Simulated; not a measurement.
**A N vacancy in β-Si3N4, 167 atoms, charge 0 (first site at 0.167, 0.333, 0.417 in fractions of the cell)**

All numbers come from an electronic-structure code (PAW, plane waves, no spin–orbit coupling) at the single k point (¼, ¼, ¼) without its symmetry partners. The atoms were relaxed with PBEsol in a fixed cell; other functionals are single points on those atoms unless said otherwise. The valence top and gap of the host come from its small cell on a dense mesh, with the band extrema sought between the mesh points, lined up by the mean potential, PBEsol gap 4.19 eV, HSE06 gap 5.76 eV.

Cell: a = 15.249 Å, b = 15.249 Å, c = 8.731 Å, α = 90.00°, β = 90.00°, γ = 120.00°.

Nearest atoms after relaxation, from the placed atom (for vacancies from the middle of the vacant sites): Si at 1.43 Å, Si at 1.73 Å, Si at 1.73 Å, N at 2.71 Å, N at 2.73 Å, N at 2.74 Å, N at 2.74 Å, N at 2.81 Å.

Chemical potentials μ are those of reference phases of the elements at zero temperature by the same functional (the usual solids, diamond for C, grey Sn, and the molecules H2, N2, O2, F2, Cl2, Br2 and S8).

```
functional  E(defect) − E(host) − Σ nμ + q·E_VBM (eV)  monopole (eV)  alignment (eV)  formation energy at E_F = VBM (eV)  moment (μB)             wall time, shared host
    PBEsol                                       5.42           0.00            0.00                                5.42          1.0  19 s on NVIDIA GB200 (relaxation)
     HSE06                                       5.76           0.00            0.00                                5.76          1.0            2.1 min on NVIDIA GB200
```

HSE06 one-electron levels near the gap (the ten most localised at most), from the host's valence top:

| level (eV) | spin | filling | atoms sharing it | element of the atom with most weight |
| --- | --- | --- | --- | --- |
| -0.26 | down | 1.00 | 73.4 | spread |
| -0.26 | up | 1.00 | 80.8 | spread |
| -0.23 | up | 1.00 | 72.1 | spread |
| -0.22 | down | 1.00 | 69.2 | spread |
| 2.06 | up | 1.00 | 7.9 | Si |
| 3.83 | down | 0.00 | 8.0 | Si |
| 4.66 | up | 0.00 | 9.5 | Si |
| 4.87 | down | 0.00 | 10.4 | Si |
| 5.52 | up | 0.00 | 12.8 | Si |
| 5.73 | down | 0.00 | 13.7 | Si |

All elements are taken at their own reference at once; growth conditions shift these energies, within the limits that competing phases set.

One k point and a cell of this size can leave errors of several tenths of an eV in such numbers.

Removing a neutral N atom breaks its bonds to three Si atoms and leaves three electrons in the Si dangling orbitals. The moment of 1.0 μB fits two of these pairing in a bonding combination and the third remaining unpaired. No filled pair appears in the gap, so the bonding combination has probably merged with the valence states. The unpaired electron occupies the Si-dominated level at 2.06 eV, while its empty spin partner lies at 3.83 eV, split from it mainly by exchange and on-site repulsion in a fairly compact orbital. The empty pair at 4.66 and 4.87 eV is split far less, as expected for orbitals that feel the unpaired spin only indirectly. One Si sits at 1.43 Å from the vacant site and the others at 1.73 Å, which suggests uneven rebonding among the dangling orbitals. Deep filled and empty states make capture of either carrier plausible, but trap depths would require total energies of the relaxed charged states.
